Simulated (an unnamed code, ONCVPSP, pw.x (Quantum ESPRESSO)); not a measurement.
# Equation-of-state test of one ONCV potential (W)

| Item | Value |
| --- | --- |
| Element | tungsten (W) |
| Generator | ONCVPSP 4.0.1.1 (patched build) |
| Type | optimised norm-conserving Vanderbilt (ONCV) |
| Functional | PBE |
| Relativity | scalar-relativistic |
| Frozen core | [Kr] 4d10 4f14 |
| Valence charge | 14 |
| Reference configuration | 5s2 5p6 5d4 6s2 |
| Partial waves | 5s+6s: rc 2.00 bohr, ncon 4, nbas 8, qcut 5.8 1/bohr, 4 projectors, debl 2 Ha; 5p: rc 1.60 bohr, ncon 4, nbas 8, qcut 7.3 1/bohr, 2 projectors, debl 2.7 Ha; 5d: rc 2.80 bohr, ncon 4, nbas 8, qcut 4.5 1/bohr, 2 projectors, debl 2.6 Ha |
| Local potential | polynomial inside 1.25 bohr (lpopt 5, dvloc0 1 Ha) |
| Core correction | polynomial model core, fcfact 0.5 |

Atomic tests: cutoffs needed: 20 Ha and 25 Ha (the cutoffs (Ha) at which the residual kinetic energy of the hardest occupied pseudo-wave falls to 1 and 0.1 mHa per electron); ghost test: no bound ghost flagged; GHOST(+) flagged for s at 507.7 eV; largest excitation error: -39 meV (all-electron minus pseudo) for 5s2 5p6 5d3 6s0, out of 4 test configurations.

Crystal test: fcc W in pw.x 7.5, no spin, 14³ k-points, Fermi–Dirac smearing 0.01 Ry, cutoffs 60/240 Ry. The reference is all-electron LAPW (unnamed code) with the same functional, mesh and smearing; V0 and B0 come from Birch–Murnaghan fits to the pressures at five volumes. Errors are pseudo minus all-electron; Δ is the rms difference of the E(V) curves that follow from these fits, minima aligned, over ±6 % about the mean V0. Mesh and smearing are coarse, so the numbers serve the comparison and aren't converged zero-temperature values; the lattice is a test structure that the element need not adopt.

| V (Å³/atom) | P all-electron (GPa) | P pseudo (GPa) |
| --- | --- | --- |
| 15.654 | 15.90 | 12.06 |
| 16.066 | 7.42 | 4.15 |
| 16.478 | -0.06 | -2.88 |
| 16.890 | -6.66 | -9.06 |
| 17.302 | -12.47 | -14.53 |

All-electron: a0 = 4.039 Å (V0 = 16.47 Å³/atom), B0 = 280.9 GPa.

Pseudopotential: mean pressure error (GPa): -2.88; a0 (Å): 4.025; a0 error (%): -0.35; B0 error (%): -2.3; Δ (meV/atom): 10.6.

Q: At the middle volume, how do free energy and pressure move when the wave cutoff is lowered (ecutrho kept at four times it)?

A:

```json
{"cutoff (Ry)": "27", "shift of F (meV/atom)": "+927.7", "shift of P (GPa)": "+3.20"}
{"cutoff (Ry)": "36", "shift of F (meV/atom)": "+367.6", "shift of P (GPa)": "-14.05"}
{"cutoff (Ry)": "48", "shift of F (meV/atom)": "+28.2", "shift of P (GPa)": "-2.64"}
```

The run at the middle volume (104 k-points, 7 iterations) took about 17 s on one core of a shared host (Neoverse-V2, 96 threads, 742 GiB, load 87).
